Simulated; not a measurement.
An ordered 4-atom cell of AlGaN₂ on the rocksalt lattice (P4/mmm), relaxed with r2SCAN, was run in a plane-wave code under altered settings. All numbers are computed, without spin polarisation but where a row says otherwise.

```xyz
4
Lattice="2.9226 0.0000 0.0000 0.0000 2.9226 0.0000 0.0000 0.0000 4.1372" Properties=species:S:1:pos:R:3 pbc="T T T"
Al    0.0000    0.0000    0.0000
N     0.0000    0.0000    2.0686
Ga    1.4613    1.4613    2.0686
N     1.4613    1.4613    0.0000
```

The base run's other keys:
```yaml
kpoints:
  mp_grid: { grid: [4, 4, 4] }
hamiltonian:
  xc: hse06
scf:
  occupations: { method: fixed }
  n_extra_bands: 5
```

It takes 13 iterations with 673 plane waves at 420 eV and 18 k points, and leaves a mean stress of -1.54 GPa. The gap over this mesh is 2.531 eV. It ran on 4 threads of Arm Neoverse V1 (shared host).

Outcomes, with energy and stress as changes against the base:
```
                                 setting            outcome  ΔF (meV/atom)  Δ mean stress (GPa)  gap on the mesh (eV)  iterations  wall time
PBE hybrid, exx coeff 1.0, omega 0.5 1/Å          converged              –                -16.8                 4.769          22      8.6 s
  PBE hybrid, exx coeff -0.2, unscreened            refused              –                    –                     –           –     0.02 s
 hamiltonian.pseudopotentials: ultrasoft            refused              –                    –                     –           –     0.01 s
                      basis.ecutwfc: 350  converged, warned            +30                 +0.1                 2.525          14      5.5 s
```
A dash marks a value that wasn't obtained or can't be compared. Stress is positive in compression. The base took 6.5 s.

- PBE hybrid, exx coeff 1.0, omega 0.5 1/Å. That is 100 % exact exchange, screened with ω = 0.5 1/Å, against HSE06's 25 % screened at 0.208 1/Å. The mean stress moves by -16.8 GPa and the gap on the mesh by +2.238 eV (to 4.769). Totals of different functionals aren't comparable.
- PBE hybrid, exx coeff -0.2, unscreened. It is rejected at once. Error: invalid value for `hamiltonian.xc.exx.coeff`: must be finite and in (0, 1]; got -0.2
- hamiltonian.pseudopotentials: ultrasoft. The program doesn't start. Error: YAML parse error: line 15 column 29: unknown variant `uspp`, expected one of nc, nc_fr, paw, paw_fr, all_electron
- basis.ecutwfc: 350. 513 plane waves in place of 673. The free energy moves by +30 meV an atom, the mean stress by +0.1 GPa and the gap on the mesh by -0.006 eV (to 2.525). The basis is too small: these are errors of the cutoff. Warned: cutoff below recommended.

The program warns that its thresholds are loose for a hybrid's stress.

The meshes of the hybrids are coarse, so their gaps aren't converged to the digits shown.
